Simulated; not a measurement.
Method: DFT PBE, scalar-relativistic, plane waves, PAW. All cells share a 420 eV cutoff and Γ-centred k meshes spaced about 0.3 Å⁻¹ or finer (0.25 for metals, 2π included). No spin polarisation.

Structures of Ta2Al5, relaxed with PBE:

A. Space group C2/m (No. 12), monoclinic, a = 9.503 Å, b = 3.837 Å, c = 6.282 Å, β = 96.4°. Around Ta lie 11 Al at 2.73–2.99 Å and 1 Ta at 2.89 Å; around Al on a site of symmetry m lie 7 Al at 2.74–3.02 Å and 5 Ta at 2.83–2.99 Å; Al on a second site of symmetry m is surrounded by 8 Al at 2.74–2.92 Å and 4 Ta at 2.87–2.92 Å; Al on a site of symmetry 2/m has 4 Ta at 2.73 Å and 8 Al at 2.87–2.92 Å.

B. Space group Cmmm (No. 65), orthorhombic, a = 7.189 Å, b = 11.803 Å, c = 2.860 Å. Ta is surrounded by 10 Al at 2.81–2.89 Å, 2 Ta at 2.86 Å and 2 Ta at 3.71 Å; Al on a site of symmetry m has 5 Al at 2.65–2.86 Å, 4 Ta at 2.81–2.89 Å and 1 Al at 3.26 Å; around Al on a site of symmetry mmm lie 4 Al at 2.65 Å, 2 Al at 2.86 Å and 4 Ta at 2.87 Å.

C. Space group P4/mbm (No. 127), tetragonal, a = 9.342 Å, c = 2.837 Å. Around Ta lie 10 Al at 2.78–2.85 Å and 2 Ta at 2.84 Å; around Al on a site of symmetry mmm lie 4 Ta at 2.78 Å and 6 Al at 2.78–2.84 Å; Al on a site of symmetry m is surrounded by 5 Al at 2.78–2.86 Å, 4 Ta at 2.82–2.85 Å and 1 Al at 3.07 Å.

With PBE the energies per atom relative to A are: B +80 meV, C +29 meV.

Question: Does r2SCAN, as single points on these cells at 500 eV, keep the order?

Answer: The order stays A < C < B.

| cell | group | coarse PBE screen (meV/atom, to 10) | PBE, fine mesh (meV/atom) | r2SCAN at the PBE cell (meV/atom) | r2SCAN pressure (GPa) | gap PBE (eV) | gap r2SCAN (eV) |
| --- | --- | --- | --- | --- | --- | --- | --- |
| A | C2/m | 0 | 0 | 0 | -2.6 | 0.00 | 0.00 |
| B | Cmmm | 120 | 80 | 100 | -1.9 | 0.00 | 0.00 |
| C | P4/mbm | 20 | 29 | 47 | -1.7 | 0.00 | 0.00 |

Energies count from A, gaps are read on the mesh, and pressure is positive in compression.

For metals, differences of a few meV/atom aren't resolved. These runs have no spin–orbit coupling, which can matter for Ta. With atoms moved at random, B (by 33 meV/atom) fell into a lower structure and A came back. C had no clear such test and can be a saddle point.

Wall-clock times, where recorded: r2SCAN single point (3 runs, 7 to 14 atoms), 29 to 74 s each on one thread; PBE cell relaxation (3 runs, 7 to 14 atoms), 96 s to 2.5 min each on one thread; PBE phonon run, 13 min on 3 threads. They ran on Intel Xeon Platinum 8259CL (Skylake/Cascade Lake). Launch command of the longest: `dft run input.yaml --threads 3 --pin off --max-ram 7680MiB --backend cpu --events-out ev --progress --plain --runs-dir out`. Each time covers all that its run computed. The hosts were shared with other jobs. The program was a development build.
